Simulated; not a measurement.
Level of theory: DFT PBE, scalar-relativistic, plane waves, PAW. Settings: cutoff 420 eV, Γ-centred meshes spaced at most about 0.3 Å⁻¹, and about 0.25 Å⁻¹ or finer for metals (2π included), Gaussian smearing. No spin polarisation.

Each guess is relaxed in cell and atoms at zero pressure, on a coarse mesh first where it starts far from rest and then on a converged one. The steps can't lower the symmetry of the start, but it can rise. Energies are static (0 K, no zero-point motion).

Two unrelaxed guesses for Sc₂GaN₃:

A.

Space group P6/mmm (No. 191). a = 5.380 Å, b = 5.380 Å, c = 3.367 Å, α = 90.00°, β = 90.00°, γ = 120.00°
| atom | site | symmetry | x | y | z |
| --- | --- | --- | --- | --- | --- |
| Sc | 2c | -6m2 | 0.3333 | 0.6667 | 0.0000 |
| Ga | 1a | 6/mmm | 0.0000 | 0.0000 | 0.0000 |
| N | 3g | mmm | 0.5000 | 0.0000 | 0.5000 |

B.

Space group P6/mmm (No. 191). a = 4.044 Å, b = 4.044 Å, c = 6.358 Å, α = 90.00°, β = 90.00°, γ = 120.00°
| atom | site | symmetry | x | y | z |
| --- | --- | --- | --- | --- | --- |
| Sc | 2e | 6mm | 0.0000 | 0.0000 | 0.1885 |
| Ga | 1b | 6/mmm | 0.0000 | 0.0000 | 0.5000 |
| N | 3f | mmm | 0.5000 | 0.0000 | 0.0000 |

**Question.** Do they relax into the same structure? If not, which is lower?

**Answer.** No. A ends lower, by 1.08 eV/atom. A: P6/mmm at 14.1 Å³/atom → P6/mmm at 13.5 Å³/atom; B: P6/mmm at 15.0 Å³/atom → P6/mmm at 17.5 Å³/atom. Counting N atoms around Ga and Sc (those within 1.25 times the shortest such distance or 1.15 times the sum of covalent radii, 1.27 where that leaves under three; a plus sign parts nearer from farther groups; the shortest distance is added where it exceeds 1.18 times the sum of covalent radii), the end of A has Sc 6, Ga 12 from 3.2 Å and the end of B has Sc 6, Ga 12+12 from 4.6 Å. End of A. Conventional cell: a = 5.577 Å, c = 3.006 Å. Sc has 6 N at 2.20 Å, 2 Sc at 3.01 Å, 3 Ga at 3.22 Å and 3 Sc at 3.22 Å; around Ga lie 2 Ga at 3.01 Å, 12 N at 3.17 Å and 6 Sc at 3.22 Å; around N lie 4 Sc at 2.20 Å, 4 N at 2.79 Å, 2 N at 3.01 Å and 4 Ga at 3.17 Å. End of B. Conventional cell: a = 3.827 Å, c = 8.266 Å. Sc has 6 N at 2.31 Å, 1 Sc at 2.60 Å and 1 Ga at 2.83 Å; around Ga lie 2 Sc at 2.83 Å; N is surrounded by 4 N at 1.91 Å and 4 Sc at 2.31 Å.

Ends held by symmetry can be saddle points. Neither end is the lowest form computed: that has Sc and Ga ordered on rock salt sites, space group P-3m1 (No. 164) and lies 0.78 eV/atom below the better end. Some structure types and database cells were kept out of the candidates from the start, so a known form may be missing.
